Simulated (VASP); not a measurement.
# AgI in VASP: one cell, several levels of theory, part 2 of 2

VASP 6.6.1, plane waves, PAW. The steps go on from the part before.

## 3. r2SCAN at this geometry

The input, INCAR:

```
ENCUT = 520.000000
SIGMA = 0.010000
EDIFF = 1.00e-07
ALGO = Normal
METAGGA = R2SCAN
PREC = Accurate
IBRION = -1
ISIF = 2
ISMEAR = 0
NBANDS = 16
NELM = 120
NSW = 0
LASPH = .TRUE.
LCHARG = .FALSE.
LWAVE = .FALSE.
LREAL = .FALSE.
```

The input, KPOINTS:

```
KPOINTS created by Atomic Simulation Environment
0
Gamma
6 6 6
0 0 0
```

The input, KPOINTS_OPT:

```
special points
6
Reciprocal
0.0000000000 0.0000000000 0.0000000000 1
-0.5000000000 -0.5000000000 0.0000000000 1
-0.3750000000 -0.3750000000 0.2500000000 1
-0.3750000000 0.0000000000 0.3750000000 1
0.0000000000 0.0000000000 0.5000000000 1
-0.5000000000 -0.2500000000 0.2500000000 1
```

The input, POSCAR:

```
Ag I
 1.0000000000000000
     0.0000000000000000    3.3757221564000002    3.3757221564000002
     3.3757221564000002    0.0000000000000000    3.3757221564000002
     3.3757221564000002    3.3757221564000002    0.0000000000000000
 Ag  I
   1   1
Cartesian
  0.0000000000000000  0.0000000000000000  0.0000000000000000
  1.6878610781999999  1.6878610781999999  1.6878610781999999
```

On the command line:

```
$ mpirun -np 1 vasp_std
```

Standard output, without the iteration lines:

```text
POSCAR found type information on POSCAR AgI
 POSCAR found :  2 types and       2 ions
 -----------------------------------------------------------------------------
|                                                                             |
|                                                                             |
|     You enforced a specific xc type in the INCAR file but a different       |
|     I HOPE YOU KNOW WHAT YOU ARE DOING!                                     |
|                                                                             |
 -----------------------------------------------------------------------------

 LDA part: xc-table for (None), standard interpolation
 POSCAR, INCAR and KPOINTS ok, starting setup
 FFT: planning ... GRIDC
 FFT: planning ... GRID_SOFT
 FFT: planning ... GRID
 WAVECAR not read
 entering main loop
 Start KPOINTS_OPT (optional k-point list driver)
k-point batch [1-6\6]
```

OSZICAR:

```text
N       E                     dE             d eps       ncg     rms          rms(c)
DAV:   1     0.498022648275E+02    0.49802E+02   -0.77193E+03   512   0.959E+02
DAV:   2    -0.473892328741E+02   -0.97191E+02   -0.89360E+02   616   0.195E+02
DAV:   3    -0.510329670232E+02   -0.36437E+01   -0.36345E+01   672   0.393E+01
DAV:   4    -0.510829886004E+02   -0.50022E-01   -0.50020E-01   720   0.428E+00
DAV:   5    -0.510833768892E+02   -0.38829E-03   -0.38829E-03   696   0.298E-01    0.424E+00
DAV:   6    -0.465425357288E+02    0.45408E+01   -0.37714E+00   512   0.208E+01    0.541E+00
DAV:   7    -0.464936791027E+02    0.48857E-01   -0.11770E-01   664   0.391E+00    0.361E+00
DAV:   8    -0.464851667582E+02    0.85123E-02   -0.11332E-01   592   0.421E+00    0.698E-01
DAV:   9    -0.464871832064E+02   -0.20164E-02   -0.68875E-03   640   0.688E-01    0.386E-01
DAV:  10    -0.464862690032E+02    0.91420E-03   -0.22900E-03   584   0.626E-01    0.128E-01
DAV:  11    -0.464863085493E+02   -0.39546E-04   -0.87093E-04   584   0.292E-01    0.254E-02
DAV:  12    -0.464863116271E+02   -0.30778E-05   -0.41746E-05   656   0.796E-02    0.246E-02
DAV:  13    -0.464863129593E+02   -0.13322E-05   -0.26543E-06   584   0.152E-02    0.111E-02
DAV:  14    -0.464863125816E+02    0.37775E-06   -0.45490E-06   648   0.304E-02    0.433E-03
DAV:  15    -0.464863124940E+02    0.87559E-07   -0.32624E-07   544   0.378E-03
   1 F= -.46486312E+02 E0= -.46486312E+02  d E =-.108168E-13
       N       E                     dE             ncg
DAV:   1     0.868353345230E+03   -0.24285E+04      192
DAV:   2     0.318382002503E+03   -0.54997E+03      248
DAV:   3     0.298066218145E+03   -0.20316E+02      248
DAV:   4     0.297765835200E+03   -0.30038E+00      304
DAV:   5     0.297764927369E+03   -0.90783E-03      272
DAV:   6     0.297764904984E+03   -0.22385E-04      304
DAV:   7     0.297764904906E+03   -0.77837E-07      288
```

Parts of OUTCAR:

```text
k-points           NKPTS =     16   k-points in BZ     NKDIM =     16   number of bands    NBANDS=     16

   NELECT =      18.0000    total number of electrons

   dimension x,y,z NGX =    36 NGY =   36 NGZ =   36
   dimension x,y,z NGXF=    72 NGYF=   72 NGZF=   72

  energy-cutoff  :      520.00
  volume of cell :       76.94
      direct lattice vectors                 reciprocal lattice vectors
     0.000000000  3.375722156  3.375722156    -0.148116455  0.148116455  0.148116455
     3.375722156  0.000000000  3.375722156     0.148116455 -0.148116455  0.148116455
     3.375722156  3.375722156  0.000000000     0.148116455  0.148116455 -0.148116455

 k-points in reciprocal lattice and weights: KPOINTS created by Atomic Simulation Env
   0.00000000  0.00000000  0.00000000       0.005
   0.16666667  0.00000000  0.00000000       0.037
   0.33333333  0.00000000  0.00000000       0.037
   0.50000000  0.00000000  0.00000000       0.019
   0.16666667  0.16666667  0.00000000       0.028
   0.33333333  0.16666667  0.00000000       0.111
   0.50000000  0.16666667  0.00000000       0.111
  -0.33333333  0.16666667  0.00000000       0.111
[... 8 more k-points ...]

 E-fermi :   1.6863

 k-point     1 :       0.0000    0.0000    0.0000
  band No.  band energies     occupation
      1     -10.9436      2.00000
      2      -2.0237      2.00000
      3      -2.0237      2.00000
      4      -2.0237      2.00000
      5      -0.9990      2.00000
      6      -0.9990      2.00000
      7       1.6386      2.00000
      8       1.6386      2.00000
      9       1.6386      2.00000
     10       3.4368      0.00000
     11       8.0774      0.00000
     12       8.0774      0.00000
     13       8.0774      0.00000
     14      10.8459      0.00000
     15      12.0535      0.00000
     16      12.0535      0.00000

 k-point     2 :       0.1667    0.0000    0.0000
  band No.  band energies     occupation
      1     -10.8912      2.00000
      2      -2.0358      2.00000
      3      -1.9832      2.00000
      4      -1.9832      2.00000
      5      -1.0021      2.00000
      6      -1.0021      2.00000
      7       0.8069      2.00000
      8       1.4907      2.00000
      9       1.4907      2.00000
     10       4.2188      0.00000
     11       7.6924      0.00000
     12       8.3192      0.00000
     13       8.3192      0.00000
     14      11.3529      0.00000
     15      11.3529      0.00000
     16      11.6511      0.00000

 k-point     3 :       0.3333    0.0000    0.0000
  band No.  band energies     occupation
      1     -10.7831      2.00000
      2      -1.9794      2.00000
      3      -1.9048      2.00000
      4      -1.9048      2.00000
      5      -0.9921      2.00000
      6      -0.9921      2.00000
      7      -0.3263      2.00000
      8       1.2020      2.00000
      9       1.2020      2.00000
     10       4.8415      0.00000
     11       8.1683      0.00000
     12       8.5036      0.00000
     13       8.5036      0.00000
     14      11.1360      0.00000
     15      11.6853      0.00000
     16      11.6853      0.00000

 k-point     4 :       0.5000    0.0000    0.0000
  band No.  band energies     occupation
      1     -10.7271      2.00000
      2      -1.8681      2.00000
      3      -1.8681      2.00000
      4      -1.8480      2.00000
      5      -0.9758      2.00000
      6      -0.9758      2.00000
      7      -0.8943      2.00000
      8       1.0571      2.00000
      9       1.0571      2.00000
     10       4.8973      0.00000
     11       8.4511      0.00000
     12       8.4511      0.00000
     13       8.9273      0.00000
     14      11.1629      0.00000
     15      12.8927      0.00000
     16      12.8927      0.00000

 k-point     5 :       0.1667    0.1667    0.0000
  band No.  band energies     occupation
      1     -10.8738      2.00000
      2      -2.0848      2.00000
      3      -1.9444      2.00000
      4      -1.9444      2.00000
      5      -1.0265      2.00000
      6      -0.9822      2.00000
      7       0.8802      2.00000
      8       1.2639      2.00000
      9       1.2639      2.00000
     10       4.5405      0.00000
     11       7.1456      0.00000
     12       8.6775      0.00000
     13       8.6775      0.00000
     14      10.1391      0.00000
     15      12.2106      0.00000
     16      12.5240      0.00000

 k-point     6 :       0.3333    0.1667    0.0000
  band No.  band energies     occupation
      1     -10.7841      2.00000
      2      -2.0779      2.00000
      3      -1.8571      2.00000
      4      -1.8544      2.00000
      5      -1.0274      2.00000
      6      -0.9687      2.00000
      7       0.0020      2.00000
      8       0.9436      2.00000
      9       0.9796      2.00000
     10       5.3107      0.00000
     11       7.0605      0.00000
     12       8.5957      0.00000
     13       9.0973      0.00000
     14      10.5057      0.00000
     15      12.3643      0.00000
     16      12.7733      0.00000

 k-point     7 :       0.5000    0.1667    0.0000
  band No.  band energies     occupation
      1     -10.7099      2.00000
      2      -1.9429      2.00000
      3      -1.8077      2.00000
      4      -1.7503      2.00000
      5      -0.9816      2.00000
      6      -0.9708      2.00000
      7      -0.7919      2.00000
      8       0.6520      2.00000
      9       0.8400      2.00000
     10       5.5225      0.00000
     11       7.6402      0.00000
     12       8.8249      0.00000
     13       8.9817      0.00000
     14      11.4319      0.00000
     15      12.7554      0.00000
     16      12.9484      0.00000

 k-point     8 :      -0.3333    0.1667    0.0000
  band No.  band energies     occupation
      1     -10.7285      2.00000
      2      -1.8939      2.00000
      3      -1.8487      2.00000
      4      -1.8449      2.00000
      5      -1.0072      2.00000
      6      -0.9781      2.00000
      7      -0.5788      2.00000
      8       0.5497      2.00000
      9       1.0617      2.00000
     10       5.5165      0.00000
     11       7.8905      0.00000
     12       8.4136      0.00000
     13       8.8150      0.00000
     14      11.3474      0.00000
     15      12.1688      0.00000
     16      13.0289      0.00000

[... the tables of k-points 9 to 16 left out ...]

  Total       -0.9320462     -0.9320462     -0.9320462     -0.0000000      0.0000000      0.0000000
  in kB      -19.4096598    -19.4096598    -19.4096598     -0.0000000      0.0000000      0.0000000
  external PRESSURE =     -19.4096598 kB  Pullay stress =       0.0000000 kB

 POSITION                                       TOTAL-FORCE (eV/Angst)
 -----------------------------------------------------------------------------------
      0.00000      0.00000      0.00000         0.000000      0.000000     -0.000000
      1.68786      1.68786      1.68786        -0.000000     -0.000000      0.000000
 -----------------------------------------------------------------------------------
    total drift:                               -0.000001     -0.000001     -0.000001

  FREE ENERGIE OF THE ION-ELECTRON SYSTEM (eV)
  ---------------------------------------------------
  free  energy   TOTEN  =       -46.4863124940 eV

  energy  without entropy=      -46.4863124940  energy(sigma->0) =      -46.48631249
```

Hardware: 1 MPI rank of Intel Xeon Platinum 8488C, shared host.

The levels at the points of KPOINTS_OPT are read from vasprun.xml.

Levels at the named points, in eV from the top of band v (v: the last filled band by count, c: the next):

```
point    v−1      v     c   c+1
    Γ   0.00   0.00  1.80  6.44
    X  -1.46  -1.46  4.19  4.25
    U  -1.64  -1.16  4.39  5.32
    K  -1.64  -1.16  4.39  5.32
    L  -0.58  -0.58  3.26  6.81
    W  -1.72  -1.36  4.96  5.59
```

Gap with r2SCAN: 1.80 eV, direct (Γ). The pressure is -1.94 GPa; the forces vanish within 0.01 eV/Å.

## 4. Results

What follows sums up all 2 parts.

```
 level  gap (eV)  pressure (GPa)  unnamed: gap (eV)  unnamed: pressure (GPa)
   PBE      1.35           -1.28              1.35                   -1.24
r2SCAN      1.80           -1.94              1.83                   -1.86
```

What this shows: The gap runs from 1.35 eV (PBE) to 1.80 eV (r2SCAN). Spin-orbit coupling is left out, though the cell holds I (Z = 53); in an element this heavy it can shift bands and gaps by tenths of an eV. At this one volume the pressure spans -1.9 GPa (r2SCAN) to -1.3 GPa (PBE): PBE wants the largest cell and r2SCAN the smallest. The two programs agree on the gap within 0.04 eV, far less than the spread between functionals. Each program uses its own PAW datasets and cutoff. VASP's cell holds 18 valence electrons and the unnamed code's 36.

Wall-clock times with 2 atoms in the input: PBE single point, 27 s; r2SCAN single point, 83 s. They ran on one MPI rank of Intel Xeon Platinum 8488C. Each time covers all that its run computed. The machines were shared with other jobs, which can slow a run.
